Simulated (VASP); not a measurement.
# Al: band structure

Al, Fm-3m (no. 225), 1 atom in the cell. MS2; PAW potentials Al (PBE set).

What the run is for: bands; Route: KPOINTS_OPT.

## Input

INCAR:
```
SYSTEM = Al
ALGO = Normal ; EDIFF = 1E-7
ENCUT = 480 ; GGA_COMPAT = .FALSE.
ISMEAR = 1 ; LASPH = .TRUE.
LCHARG = .FALSE. ; LMIXTAU = .TRUE.
LREAL = .FALSE. ; LWAVE = .FALSE.
METAGGA = MS2 ; NBANDS = 26
NELM = 120 ; PREC = Accurate
SIGMA = 0.05
```

KPOINTS:
```
Automatic mesh
0
Gamma
  18 18 18
  0 0 0
```

KPOINTS_OPT:
```
path GXWKGLUWLK,UX
12
line-mode
reciprocal
 0.0000000000  0.0000000000  0.0000000000  G
 0.5000000000  0.0000000000  0.5000000000  X

 0.5000000000  0.0000000000  0.5000000000  X
 0.5000000000  0.2500000000  0.7500000000  W

 0.5000000000  0.2500000000  0.7500000000  W
 0.3750000000  0.3750000000  0.7500000000  K

 0.3750000000  0.3750000000  0.7500000000  K
 0.0000000000  0.0000000000  0.0000000000  G

 0.0000000000  0.0000000000  0.0000000000  G
 0.5000000000  0.5000000000  0.5000000000  L

 0.5000000000  0.5000000000  0.5000000000  L
 0.6250000000  0.2500000000  0.6250000000  U

 0.6250000000  0.2500000000  0.6250000000  U
 0.5000000000  0.2500000000  0.7500000000  W

 0.5000000000  0.2500000000  0.7500000000  W
 0.5000000000  0.5000000000  0.5000000000  L

 0.5000000000  0.5000000000  0.5000000000  L
 0.3750000000  0.3750000000  0.7500000000  K

 0.6250000000  0.2500000000  0.6250000000  U
 0.5000000000  0.0000000000  0.5000000000  X
```

POSCAR:
```
Al
1.0
    0.0000000000      2.0248050000      2.0248050000
    2.0248050000      0.0000000000      2.0248050000
    2.0248050000      2.0248050000      0.0000000000
Al
1
Direct
    0.0000000000      0.0000000000      0.0000000000
```

Commands:
```
cat potpaw_PBE.64/Al/POTCAR > POTCAR
mpirun -np 1 vasp_std > vasp.out
```

## Result

- Smallest gap over path and mesh (eV): 0.000
- Fermi level (eV): 7.913

VASP 6.6.1 took 297 s on 1 core (Intel Xeon Platinum 8488C (Sapphire Rapids)), a shared host.
